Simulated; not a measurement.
Input file of a DFT run on ThSb with the program:

```yaml
crystal:
  lattice:
    - [0.0, 3.5582383403, 3.5582383403]
    - [3.5582383403, 0.0, 3.5582383403]
    - [3.5582383403, 3.5582383403, 0.0]
  atoms:
    - { symbol: Th, position: [0.0, 0.0, 0.0] }
    - { symbol: Sb, position: [0.25, 0.25, 0.25] }
basis:
  ecutwfc: 420
  ecutrho_ratio: 4
kpoints:
  mp_grid: { grid: [4, 4, 4] }
hamiltonian:
  xc: pbe
scf:
  occupations: { method: gaussian, width: 0.05 }
output:
  forces: true
  stress: true
  eigenvalues: true
```

Launched as:
```sh
dft run input.yaml --threads 2 --pin off --max-ram 3072MiB --backend cpu --events-out ev --progress --plain --runs-dir out
```

The start was a prototype's sites filled with these elements. The Crystallography Open Database lists the compound in space group Fm-3m (rock salt), so this is a trial structure.

Problem. Before reading the output: what should come out?

Solution. Pressure -0.5 GPa, gap on the mesh zero (metallic) (PBE, scalar-relativistic).

Problem. About how long does the run take on 2 threads of Arm Neoverse V1 (shared host), and how much memory does it need?

Solution. About 1.2 s, with a peak of 0.34 GiB.

Output, machine lines left out:

```
Pseudopotentials: kind: paw
Pseudopotential: Th, paw, valence charge 12, recommended cutoff 420 eV (normal), Th.paw
Pseudopotential: Sb, paw, valence charge 15, recommended cutoff 420 eV (normal), Sb.paw
Crystal: 2 atoms, lattice volume = 90.102 Å³
Basis set: ecut = 420 eV, 1807 PW (Γ), exchange–correlation on 72×72×72 points (8 copies of the dense FFT grid, shifted against one another)
Bands: 18, of which v1, the nominal top of the filled ones, is band 14 counted from 1 (13 counted from 0)
Symmetry: 24 space group operations
Space group: F-43m (ITA 216), of the structure as read, at distance tolerance 4.5e-5 Å
k-points: 8 of 64 (time reversal used)
Initial density: superposition of atomic densities (neutral atoms: chi_scale 0, normalization atom), corrected by the library's trained network
Initial wavefunctions: pseudopotential atomic-orbital guess
Functional: x = pbe(κ = 0.804, μ = 0.21951), c = pbe(β = 0.06672)
```

```
SCF iter   1: F=—  HF=-19718.251427 eV  |F-HF|=—  |Δ(HF+E_count)|=         —  Δρ=5.08e-3  dr2=4.23e-2  ethr=1.77e-3  ⟨swp⟩=5.1  Hψ=675  notcnv=0
SCF iter   2: F=—  HF=-19718.238304 eV  |F-HF|=—  |Δ(HF+E_count)|=   1.31e-2  Δρ=3.13e-3  dr2=8.93e-3  ethr=1.56e-4  ⟨swp⟩=2.9  Hψ=365  notcnv=0  defer=3
SCF iter   3: F=—  HF=-19718.242335 eV  |F-HF|=—  |Δ(HF+E_count)|=   4.03e-3  Δρ=1.17e-3  dr2=2.21e-3  ethr=3.31e-5  ⟨swp⟩=2.0  Hψ=274  notcnv=0  defer=3
SCF iter   4: F=—  HF=-19718.242833 eV  |F-HF|=—  |Δ(HF+E_count)|=   4.98e-4  Δρ=5.74e-4  dr2=5.95e-4  ethr=8.19e-6  ⟨swp⟩=2.0  Hψ=176  notcnv=0  defer=3
SCF iter   5: F=—  HF=-19718.242983 eV  |F-HF|=—  |Δ(HF+E_count)|=   1.50e-4  Δρ=2.00e-4  dr2=5.72e-5  ethr=2.20e-6  ⟨swp⟩=2.0  Hψ=170  notcnv=0  defer=3
SCF iter   6: F=—  HF=-19718.243006 eV  |F-HF|=—  |Δ(HF+E_count)|=   2.36e-5  Δρ=6.39e-5  dr2=8.65e-6  ethr=2.12e-7  ⟨swp⟩=3.0  Hψ=242  notcnv=0  defer=3
SCF iter   7: F=—  HF=-19718.243006 eV  |F-HF|=—  |Δ(HF+E_count)|=   3.03e-7  Δρ=2.23e-5  dr2=1.15e-6  ethr=3.20e-8  ⟨swp⟩=2.0  Hψ=168  notcnv=0  defer=3
SCF iter   8: F=-19718.243006 eV  HF=-19718.243006 eV  |F-HF|=1.73e-7  |Δ(HF+E_count)|=   1.16e-7  Δρ=1.07e-5  dr2=9.55e-8  ethr=3.70e-10  ⟨swp⟩=6.2  Hψ=743  notcnv=0
```

```
SCF 1 converged in 8 iterations: F = -19718.243006 eV  dr2 = 9.55e-8
SCF converged after 8 iterations
Free energy (F): -19718.243006 eV
E sigma→0 (E₀):  -19718.237842 eV
Entropy (-TS):   -0.010329 eV (-5.165 meV/atom)
Fermi energy:    8.208001 eV
--- Forces (eV/Å), atoms counted from 1 ---
  atom   1  Th     0.00000000     0.00000000     0.00000000
  atom   2  Sb     0.00000000     0.00000000     0.00000000
--- Stress (GPa, compression-positive) ---
       -0.547985       0.000000       0.000000
        0.000000      -0.547985       0.000000
        0.000000       0.000000      -0.547985
  P = ⅓ Tr σ = -0.5480 GPa (-5.480 kbar)
--- Band table (eV; the first three rows and the last of 8) ---
  k-point 0: bands = ["-32.6322", "-20.2851", "-20.2851", "-20.2851", "-20.2550", "-20.2550", "-10.4190", "-10.4190", "-10.4190", "-1.4357", "5.5085", "5.5085", "5.5085", "7.9656", "9.0962", "9.0962", "9.0962", "9.1929"]
  k-point 1: bands = ["-32.6313", "-20.2844", "-20.2844", "-20.2814", "-20.2550", "-20.2550", "-10.5067", "-10.4310", "-10.4310", "-1.1166", "5.1638", "5.7083", "5.7083", "8.5755", "8.8305", "8.8305", "9.0580", "9.2349"]
  k-point 2: bands = ["-32.6304", "-20.2836", "-20.2836", "-20.2776", "-20.2550", "-20.2550", "-10.5912", "-10.4429", "-10.4429", "-0.8029", "5.2591", "5.8791", "5.8791", "8.6895", "8.8181", "8.8878", "8.8878", "9.2410"]
  k-point 7: bands = ["-32.6297", "-20.2828", "-20.2823", "-20.2763", "-20.2553", "-20.2548", "-10.5785", "-10.4953", "-10.4764", "-0.5626", "5.2302", "5.5935", "6.6639", "7.8968", "8.8060", "8.9606", "9.0694", "9.1823"]
```

These numbers lack spin–orbit coupling. The cell is a metal with an odd number of electrons, and spin polarisation wasn't tried. The k-mesh is coarse, so small energy differences aren't converged.
